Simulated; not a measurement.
## CsCl: levels along high-symmetry lines

```xyz
4
Lattice="5.9662 0.0000 0.0000 -2.9831 5.1669 0.0000 0.0000 0.0000 7.0168" Properties=species:S:1:pos:R:3 pbc="T T T"
Cs    0.0000    3.4446   -0.4346
Cs    2.9831    1.7223    3.0739
Cl    0.0000    3.4446    3.0729
Cl    2.9831    1.7223    6.5813
```

Atom numbers follow the list: Cs1, Cs2, Cl3, Cl4.

The cell was built from the wurtzite type and relaxed in the same program, and has space group P6_3/mmc; it needn't be a known or the stable phase. The relaxation left the symmetry of that type.

Spin–orbit coupling is left out, though it moves levels of the heavy atoms by tenths of an eV or more.

All numbers below come from DFT, PBE, all-electron LAPW, scalar-relativistic.

Sampling and basis: a Γ-centred 8×8×5 k mesh, Fermi–Dirac smearing of 0.03 eV, basis error target 1 meV/atom, no spin polarisation.

Points in fractions of the reciprocal vectors of this cell: Γ (0, 0, 0), M (0.5, 0, 0), K (0.333, 0.333, 0), A (0, 0, 0.5), L (0.5, 0, 0.5), H (0.333, 0.333, 0.5). The path joins them by straight lines in the order Γ–M–K–Γ–A–L–H–A–L; legs that retrace an earlier one aren't tabulated. Energies are in eV from the top of the valence band.

(1) Metal or insulator at this level of theory?

(2) Tabulate bands 37 to 43, counted from the lowest band of the run, along the path.

## Answers

(1) An insulator or semiconductor: gap 4.48 eV, direct at Γ.

(2) 
```
k (1/Å)  point  band 37  band 38  band 39  band 40  band 41  band 42  band 43
   0.00      Γ    -0.20    -0.20    -0.01     0.00     4.48     6.85     6.85
   0.15           -0.22    -0.18    -0.01     0.00     4.65     6.74     6.79
   0.30           -0.17    -0.14    -0.02    -0.01     5.11     6.53     6.56
   0.46           -0.11    -0.09    -0.03    -0.02     5.61     6.30     6.38
   0.61      M    -0.08    -0.08    -0.03    -0.03     5.76     6.21     6.32
   0.70           -0.07    -0.07    -0.03    -0.03     5.72     6.02     6.56
   0.78           -0.06    -0.05    -0.04    -0.03     5.64     5.85     6.75
   0.87           -0.05    -0.04    -0.03    -0.03     5.57     5.74     6.94
   0.96      K    -0.04    -0.03    -0.03    -0.03     5.54     5.71     7.18
   1.13           -0.06    -0.06    -0.03    -0.03     5.61     5.84     6.62
   1.31           -0.14    -0.12    -0.02    -0.02     5.27     6.22     6.70
   1.49           -0.21    -0.18    -0.01    -0.01     4.71     6.67     6.82
   1.66      Γ    -0.20    -0.20    -0.01     0.00     4.48     6.85     6.85
   1.77           -0.21    -0.21    -0.07    -0.06     4.56     6.79     6.93
   1.89           -0.22    -0.22    -0.22    -0.19     4.79     6.35     7.16
   2.00           -0.25    -0.25    -0.24    -0.24     5.10     5.90     7.48
   2.11      A    -0.25    -0.25    -0.25    -0.25     5.47     5.47     7.80
   2.26           -0.25    -0.25    -0.23    -0.23     5.62     5.62     7.68
   2.41           -0.26    -0.26    -0.17    -0.17     5.95     5.95     7.43
   2.56           -0.26    -0.26    -0.12    -0.12     6.14     6.14     7.49
   2.72      L    -0.26    -0.26    -0.10    -0.10     6.13     6.13     7.56
   2.80           -0.26    -0.26    -0.09    -0.09     6.10     6.10     7.53
   2.89           -0.27    -0.27    -0.07    -0.07     6.03     6.03     7.53
   2.98           -0.28    -0.28    -0.06    -0.06     5.96     5.96     7.56
   3.07      H    -0.28    -0.28    -0.05    -0.05     5.93     5.93     7.57
   3.24           -0.27    -0.27    -0.08    -0.08     6.03     6.03     7.47
   3.42           -0.26    -0.26    -0.15    -0.15     6.03     6.03     7.33
   3.59           -0.25    -0.25    -0.22    -0.22     5.66     5.66     7.63
   3.77      A    -0.25    -0.25    -0.25    -0.25     5.47     5.47     7.80
```

Time and hardware: the run behind this (4 atoms in its input) needed 65 s (wall time) on one thread (processor not recorded). The program was a development build.
